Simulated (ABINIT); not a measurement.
NbW:

```xyz
2
Lattice="2.8007 0.0000 0.0000 -1.4003 2.4254 0.0000 0.0000 0.0000 3.9933" Properties=species:S:1:pos:R:3 pbc="T T T"
Nb    0.0000    1.6170    0.0000
W     1.4003    0.8085    1.9966
```

The cell was built by a generator and needn't be a form met in nature.

| Quantity | Value |
| --- | --- |
| Program | ABINIT 10.8.3 (patched build) |
| Task | single point |
| Functional | PBE |
| Potentials or basis | JTH PAW PBE v2.0 |
| Cutoff | 435 eV |
| k mesh | 11 × 11 × 7 |
| Occupations | fermi-dirac, width 0.05 eV |
| Spin | no spin polarisation |

On this cell: pressure 86.2 GPa; largest force under 0.003 eV/Å; band gap on the k mesh none (metal or under the smearing width).

The same run follows on a disturbed copy (atoms moved at random, drawn with an rms of 0.05 Å):

```
CELL_PARAMETERS angstrom
2.80065 0.00000 0.00000
-1.40033 2.42543 0.00000
0.00000 0.00000 3.99328
ATOMIC_POSITIONS crystal
Nb 0.32643 0.66695 0.99536
W 0.66642 0.34477 0.50058
```

Task: What does the disturbed cell give?

Result: The energy (extrapolated to zero smearing) moves by +2.4 meV/atom; pressure 86.3 GPa; largest force 0.500 eV/Å; band gap on the k mesh none (metal or under the smearing width).

Forces in eV/Å, atoms in the order of the input:
```
Nb   0.001 -0.018  0.500
W   -0.001  0.018 -0.500
```

Stress tensor (GPa, compression positive):
```
83.63  0.18  0.00
 0.18 80.12 -0.03
 0.00 -0.03 95.10
```

Caveats: the pressure on the cell as given is tens of GPa (some runs); the cell as given lies far from equilibrium (some runs).

Timing: of two timed runs behind this (PBE single point; inputs of 2 atoms), the shorter took 25 s of wall time and the longer 2.4 min, on one thread of Arm Neoverse V1. Launch command: `abinit run.abi > log 2>&1`. The hosts were shared with other jobs.
